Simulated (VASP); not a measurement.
## MgTe (rocksalt), LDA relaxation of cell and atoms: VASP's output and the unnamed code's

POSCAR

```
Mg Te
 1.0000000000000000
    -0.0000000000000000    2.9879090732892584    2.9879090732892584
     2.9879090732892584   -0.0000000000000000    2.9879090732892584
     2.9879090732892584    2.9879090732892584    0.0000000000000000
 Mg  Te
   1   1
Cartesian
  0.0000000000000000  0.0000000000000000  0.0000000000000000
  2.9879090732892584  2.9879090732892584  2.9879090732892584
```

VASP ran with the recommended LDA PAW datasets (8 valence electrons in the cell).

From OUTCAR

```
k-points           NKPTS =     16   k-points in BZ     NKDIM =     16   number of bands    NBANDS=     11

   NELECT =       8.0000    total number of electrons

   dimension x,y,z NGX =    36 NGY =   36 NGZ =   36
   dimension x,y,z NGXF=    72 NGYF=   72 NGZF=   72

  energy-cutoff  :      600.00
  volume of cell :       49.87
      direct lattice vectors                 reciprocal lattice vectors
     0.000000000  2.921467749  2.921467749    -0.171146849  0.171146849  0.171146849
     2.921467749  0.000000000  2.921467749     0.171146849 -0.171146849  0.171146849
     2.921467749  2.921467749  0.000000000     0.171146849  0.171146849 -0.171146849

 k-points in reciprocal lattice and weights: KPOINTS created by Atomic Simulation Env
   0.00000000  0.00000000  0.00000000       0.005
   0.16666667  0.00000000  0.00000000       0.037
   0.33333333  0.00000000  0.00000000       0.037
   0.50000000  0.00000000  0.00000000       0.019
   0.16666667  0.16666667  0.00000000       0.028
   0.33333333  0.16666667  0.00000000       0.111
   0.50000000  0.16666667  0.00000000       0.111
  -0.33333333  0.16666667  0.00000000       0.111
   ...

 E-fermi :   5.1326

 k-point     1 :       0.0000    0.0000    0.0000
  band No.  band energies     occupation
      1      -6.8080      2.00000
      2       4.9495      1.99979
      3       4.9495      1.99979
      4       4.9495      1.99979
      5       7.3210      0.00000
      6      10.8924      0.00000
      7      10.8924      0.00000
      8      10.8924      0.00000
      9      13.2209      0.00000
     10      13.2209      0.00000
     11      13.3652      0.00000

 k-point     2 :       0.1667    0.0000    0.0000
  band No.  band energies     occupation
      1      -6.5624      2.00000
      2       3.0481      2.00000
      3       4.7820      2.00000
      4       4.7820      2.00000
      5       8.4090      0.00000
      6      10.9215      0.00000
      7      10.9215      0.00000
      8      10.9424      0.00000
      9      11.9404      0.00000
     10      11.9404      0.00000
     11      12.6947      0.00000

 k-point     3 :       0.3333    0.0000    0.0000
  band No.  band energies     occupation
      1      -5.9543      2.00000
      2       0.7858      2.00000
      3       4.5041      2.00000
      4       4.5041      2.00000
      5       8.2705      0.00000
      6       9.7816      0.00000
      7       9.7816      0.00000
      8      11.4691      0.00000
      9      13.4329      0.00000
     10      13.7260      0.00000
     11      13.7260      0.00000

 k-point     4 :       0.5000    0.0000    0.0000
  band No.  band energies     occupation
      1      -5.5488      2.00000
      2      -0.2109      2.00000
      3       4.3860      2.00000
      4       4.3860      2.00000
      5       8.1030      0.00000
      6       9.3503      0.00000
      7       9.3503      0.00000
      8      11.0905      0.00000
      9      15.5298      0.00000
     10      16.1504      0.00000
     11      16.1504      0.00000

 k-point     5 :       0.1667    0.1667    0.0000
  band No.  band energies     occupation
      1      -6.4818      2.00000
      2       3.2371      2.00000
      3       4.2868      2.00000
      4       4.2868      2.00000
      5       8.7735      0.00000
      6       9.5701      0.00000
      7      10.3335      0.00000
      8      12.0760      0.00000
      9      12.0760      0.00000
     10      13.6042      0.00000
     11      14.1522      0.00000

 k-point     6 :       0.3333    0.1667    0.0000
  band No.  band energies     occupation
      1      -5.9915      2.00000
      2       1.5095      2.00000
      3       3.8252      2.00000
      4       3.9064      2.00000
      5       7.9974      0.00000
      6       9.6974      0.00000
      7      10.7618      0.00000
      8      11.4761      0.00000
      9      13.3361      0.00000
     10      14.5905      0.00000
     11      14.7141      0.00000

 k-point     7 :       0.5000    0.1667    0.0000
  band No.  band energies     occupation
      1      -5.4711      2.00000
      2       0.1907      2.00000
      3       3.1962      2.00000
      4       3.9247      2.00000
      5       7.8125      0.00000
      6       9.8683      0.00000
      7      10.4075      0.00000
      8      12.5186      0.00000
      9      13.1976      0.00000
     10      15.8934      0.00000
     11      16.2689      0.00000

 k-point     8 :      -0.3333    0.1667    0.0000
  band No.  band energies     occupation
      1      -5.6075      2.00000
      2       0.4918      2.00000
      3       2.9475      2.00000
      4       4.3314      2.00000
      5       8.4054      0.00000
      6       9.8404      0.00000
      7       9.9466      0.00000
      8      12.6860      0.00000
      9      13.4800      0.00000
     10      13.7749      0.00000
     11      15.7015      0.00000

 ...

  Total        0.0030798      0.0030798      0.0030798     -0.0000000     -0.0000000     -0.0000000
  in kB        0.0989449      0.0989449      0.0989449     -0.0000000     -0.0000000     -0.0000000
  external PRESSURE =       0.0989449 kB  Pullay stress =       0.0000000 kB

 POSITION                                       TOTAL-FORCE (eV/Angst)
 -----------------------------------------------------------------------------------
      0.00000      0.00000      0.00000        -0.000000     -0.000000     -0.000000
      2.92147      2.92147      2.92147         0.000000      0.000000      0.000000
 -----------------------------------------------------------------------------------
    total drift:                                0.000000      0.000000      0.000000

  FREE ENERGIE OF THE ION-ELECTRON SYSTEM (eV)
  ---------------------------------------------------
  free  energy   TOTEN  =        -7.3219314418 eV

  energy  without entropy=       -7.3219302397  energy(sigma->0) =       -7.32193084
```

The two codes use different PAW datasets and cutoffs. VASP's cell holds 8 valence electrons and the unnamed code's 26. LDA means the Perdew–Zunger form with relativistic exchange in VASP and the Perdew–Wang form in the unnamed code.

Question: What does the unnamed code give for the same cell and level of theory?

Answer: relaxed cell vector lengths 4.135, 4.135, 4.135 Å; relaxed cell volume 50.00 Å³.

The unnamed code printed

```
basis re-selected at this cell: Δ(F+E_penalty+E_count) = +4.576e-4 eV, ΔP = -0.002 GPa vs the last step (what re-selecting the basis moved, of the pressure what is left beyond the Pulay correction that the steps carried, after the strain that the cell walked since its last selection, with what the two solves' SCF thresholds leave and, on support functions, any second-order correction that the steps lacked; it is no measure of the basis error at this ecutwfc). This SCF's stress stands 5.84e-3 GPa from its target on what of the cell is left free (relax.cell.stress_tol is 5.00e-2 GPa) and its largest allowed force component is 1.34e-29 eV/Å (relax.f_tol is 5.00e-3 eV/Å): within both
SCF converged after 5 iterations
Free energy (F): -8730.488465 eV
Harris-Foulkes:  -8730.488465 eV  (|F-HF|=3.64e-12)
Internal energy: -8730.488465 eV  (E = F + TS)
E sigma→0 (E₀):  -8730.488465 eV
Entropy (-TS):   -0.000001 eV (-0.000 meV/atom)
Fermi energy:    8.270561 eV
--- Per-component energies (eV) ---
  E_band       = -589.421334
  E_kinetic    = 259.844670
  E_local      = -2732.245351  (includes V_loc(G=0)·N_el)
  E_nonlocal   = -207.950415
  E_hartree    = 1324.043512
  E_xc         = -153.754740
  E_vxc        = -143.776535  (∫ρ·V_xc dr)
  E_paw        = -4782.457744  (= ΣΔE_a)
  E_vpaw       = -413.380566  (= ΣTr[D̂ρ^β])
  E_aug_tail   = -0.000199  (compensation charges beyond the density's cutoff)
  E_ewald      = -2438.797337
  E_core_change = 0.829141  (= ΣΔE_core)
  E_smearing   = -0.000001  (= −TS)
  E_closure    = 0.000000  (closes the sum)
  Σ components = -8730.488465   (vs F -8730.488465, Δ=0.00e0)
--- Forces (eV/Å), atoms counted from 1 ---
  atom   1  Mg    -0.00000000     0.00000000     0.00000000
  atom   2  Te     0.00000000    -0.00000000     0.00000000
  max |Σ_I F_I| component: 2.58e-29 eV/Å
--- Stress (GPa, compression-positive) ---
       -0.005836      -0.000000       0.000000
       -0.000000      -0.005836      -0.000000
       -0.000000      -0.000000      -0.005836
  P = ⅓ Tr σ = -0.0058 GPa (-0.058 kbar)
--- Relaxed structure (4 steps of the walk, 4 accepted, 1 SCFs on fresh bases) ---
  F+E_penalty+E_count = -8730.48846541 eV   max|allowed force component| = 1.341e-29 eV/Å   (the final SCF, on the basis selected at the relaxed cell)
  cell:  # Å, volume = 50.0015 Å³
    - [-2.1398306206358408e-33, 2.9240461428932654, 2.9240461428932654]
    - [2.9240461428932654, -2.1910099741451035e-33, 2.9240461428932654]
    - [2.9240461428932654, 2.9240461428932654, -1.4774322563594141e-33]
  atoms:
    - { symbol: Mg, position: [1.208577154522416e-35, -2.8871565357853957e-35, -3.2900155872773767e-35] }
    - { symbol: Te, position: [0.5, 0.5, 0.5] }
```

Timing: the LDA relaxation behind this (2 atoms in its input) needed 11 s of wall time on one MPI rank of Intel Xeon Platinum 8488C. The command was `mpirun -np 1 vasp_std`. The host was shared, so the time is rough.
